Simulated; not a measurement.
All numbers below come from an electronic-structure code, DFT PBE, scalar-relativistic, plane waves, PAW. Settings: cutoff 420 eV, Γ-centred meshes spaced at most about 0.3 Å⁻¹, and about 0.25 Å⁻¹ or finer for metals (2π included), Gaussian smearing. No spin polarisation.

Energies over the elements count from the elements' standard structures at the same level (N₂ as a molecule), with no fitted energy shifts.

These are static total energies at zero pressure. Larger cells and other orderings weren't all tried, so the list isn't exhaustive. The cell is a metal run without spin; a magnetic state may lie lower.

A search for Ca2Zr2N gave 6 distinct relaxed structures. Coordination counts Ca or Zr atoms around N (for each partner element, those within 1.25 times its shortest distance or 1.15 times the sum of covalent radii, where it is the nearest in units of that sum or under 1.3). Cells relaxed within their symmetry can be saddle points.

Problem. What is the best candidate for Ca2Zr2N?

Solution. The one with space group P-3m1 (No. 164), reached from: CaCd2P2 type (P-3m1). It has a = 3.438 Å, c = 11.657 Å, 23.9 Å³/atom, no gap on the mesh. Ca is surrounded by 6 Ca at 3.44 Å, 3 Zr at 3.60 Å and 3 Ca at 3.88 Å; around Zr lie 3 N at 2.30 Å, 3 Zr at 3.05 Å, 6 Zr at 3.44 Å and 3 Ca at 3.60 Å; N has 6 Zr at 2.30 Å. Its energy over the elements is −0.50 eV/atom. A negative formation energy is needed for stability but isn't enough: competing phases decide. An observed structure of this formula, if there is one, may be missing.

```cif
data_structure
_symmetry_space_group_name_H-M 'P-3m1'
_symmetry_Int_Tables_number 164
_cell_length_a 3.4381
_cell_length_b 3.4381
_cell_length_c 11.6565
_cell_angle_alpha 90.000
_cell_angle_beta 90.000
_cell_angle_gamma 120.000
_cell_volume 119.33
loop_
_atom_site_label
_atom_site_type_symbol
_atom_site_symmetry_multiplicity
_atom_site_Wyckoff_symbol
_atom_site_fract_x
_atom_site_fract_y
_atom_site_fract_z
_atom_site_occupancy
Ca1 Ca 2 d 0.33333 0.66667 0.64309 1
Zr1 Zr 2 d 0.33333 0.66667 0.09939 1
N1 N 1 a 0.00000 0.00000 0.00000 1
```

Problem. How much higher is the P4/mmm structure with 31.8 Å³/atom and coordination N 4 (reached from: random cell)?

Solution. 2.08 eV/atom. It has no gap on its mesh.

Problem. How much higher is the P6/mmm structure with 41.1 Å³/atom and coordination N 2 (reached from: random cell)?

Solution. 0.99 eV/atom. It has no gap on its mesh.
